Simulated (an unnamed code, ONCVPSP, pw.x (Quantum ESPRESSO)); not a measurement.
From atom to crystal: ONCV potential for tungsten

- Element: W (Z = 74)
- Generator: ONCVPSP 4.0.1.1 (patched build)
- Type: optimised norm-conserving Vanderbilt (ONCV)
- Functional: PBE
- Relativity: scalar-relativistic
- Frozen core: [Kr] 4d10 4f14
- Valence charge: 14
- Reference configuration: 5s2 5p6 5d4 6s2
- Partial waves: 5s+6s: rc 1.70 bohr, ncon 4, nbas 7, qcut 6.4 1/bohr, 2 projectors; 5p: rc 1.80 bohr, ncon 4, nbas 9, qcut 6.1 1/bohr, 2 projectors, debl 0.8 Ha; 5d: rc 1.70 bohr, ncon 4, nbas 9, qcut 8.7 1/bohr, local
- Local potential: the d channel
- Core correction: Teter function, parameters optimised by the program

In the p channel the program set the typed energies aside and used -1.588, 0.250 Ha.

Crystal test: fcc W in pw.x 7.5, no spin, 14³ k-points, Fermi–Dirac smearing 0.01 Ry, cutoffs 50/200 Ry. The reference is all-electron LAPW (unnamed code) with the same functional, mesh and smearing; V0 and B0 come from Birch–Murnaghan fits to the pressures at five volumes. Errors are pseudo minus all-electron; Δ is the rms difference of the E(V) curves that follow from these fits, minima aligned, over ±6 % about the mean V0. Mesh and smearing are coarse, so the numbers serve the comparison and aren't converged zero-temperature values; the lattice is a test structure that the element need not adopt.

```tsv
V (Å³/atom)	P all-electron (GPa)	P pseudo (GPa)
15.654	15.90	13.17
16.066	7.42	4.92
16.478	-0.06	-2.34
16.890	-6.66	-8.74
17.302	-12.47	-14.38
```

All-electron: a0 = 4.039 Å (V0 = 16.47 Å³/atom), B0 = 280.9 GPa.

Pseudopotential: mean pressure error (GPa): -2.30; a0 (Å): 4.028; a0 error (%): -0.27; B0 error (%): +0.4; Δ (meV/atom): 8.3.

**Question.** At the middle volume, how do free energy and pressure move when the wave cutoff is lowered (ecutrho kept at four times it)?

**Answer.**

| cutoff (Ry) | shift of F (meV/atom) | shift of P (GPa) |
| --- | --- | --- |
| 22 | +2233.5 | -77.61 |
| 30 | +268.4 | -15.09 |
| 40 | +6.0 | -0.61 |

The run at the middle volume (104 k-points, 7 iterations) took about 16 s on one core of a shared host (Neoverse-N1, 64 threads, 124 GiB, load 54).
